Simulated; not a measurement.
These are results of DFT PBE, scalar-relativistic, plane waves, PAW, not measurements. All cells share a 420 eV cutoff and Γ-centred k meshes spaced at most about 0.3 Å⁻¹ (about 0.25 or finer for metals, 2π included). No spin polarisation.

These are static total energies at zero pressure.

Compare these two cells of LaNb2F3, each relaxed at this level.

1.

```
CELL_PARAMETERS angstrom
3.98618 0.00000 0.00000
-1.99309 3.45213 0.00000
0.00000 0.00000 8.68329
ATOMIC_POSITIONS crystal
La 0.00000 0.00000 0.00000
Nb 0.33333 0.66667 0.58775
Nb 0.66667 0.33333 0.41225
F 0.33333 0.66667 0.06758
F 0.66667 0.33333 0.93242
F 0.00000 0.00000 0.50000
```

2.

```
CELL_PARAMETERS angstrom
2.59301 1.49708 4.48473
-2.59301 1.49708 4.48473
0.00000 -2.99415 4.48473
ATOMIC_POSITIONS crystal
La 0.00000 0.00000 0.00000
Nb 0.71061 0.71061 0.71061
Nb 0.28940 0.28940 0.28940
F 0.00000 0.50000 0.00000
F 0.50000 0.00000 0.00000
F 0.00000 0.00000 0.50000
```

Question: Which would you expect to be lower, and how large is the difference?

Answer: Cell 1 is lower, by 27 meV/atom. Cell 1 has space group P-3m1 (No. 164), 19.9 Å³/atom and no gap on its mesh; cell 2 has space group R-3m (No. 166), 17.4 Å³/atom and no gap. The lower one is the more open, so pressure narrows the difference. In cell 1, La is surrounded by 6 F at 2.38 Å; Nb is surrounded by 3 F at 2.42 Å and 3 Nb at 2.76 Å; F on a site of symmetry 3m is surrounded by 3 La at 2.38 Å and 3 F at 2.58 Å; 1 more site not described. In cell 2, La is surrounded by 6 F at 2.70 Å, 6 Nb at 3.05 Å and 2 Nb at 3.89 Å; Nb is surrounded by 3 F at 2.23 Å, 3 La at 3.05 Å, 3 Nb at 3.22 Å, 6 F at 3.84 Å and 1 La at 3.89 Å; F is surrounded by 2 Nb at 2.23 Å, 4 F at 2.59 Å and 2 La at 2.70 Å. Both come from invented guesses.

The k mesh leaves some 4 meV/atom of noise in the energy of each metallic cell. A magnetic state wasn't ruled out in cells without spin, among them P-3m1, R-3m. Cells relaxed within their symmetry can be saddle points.
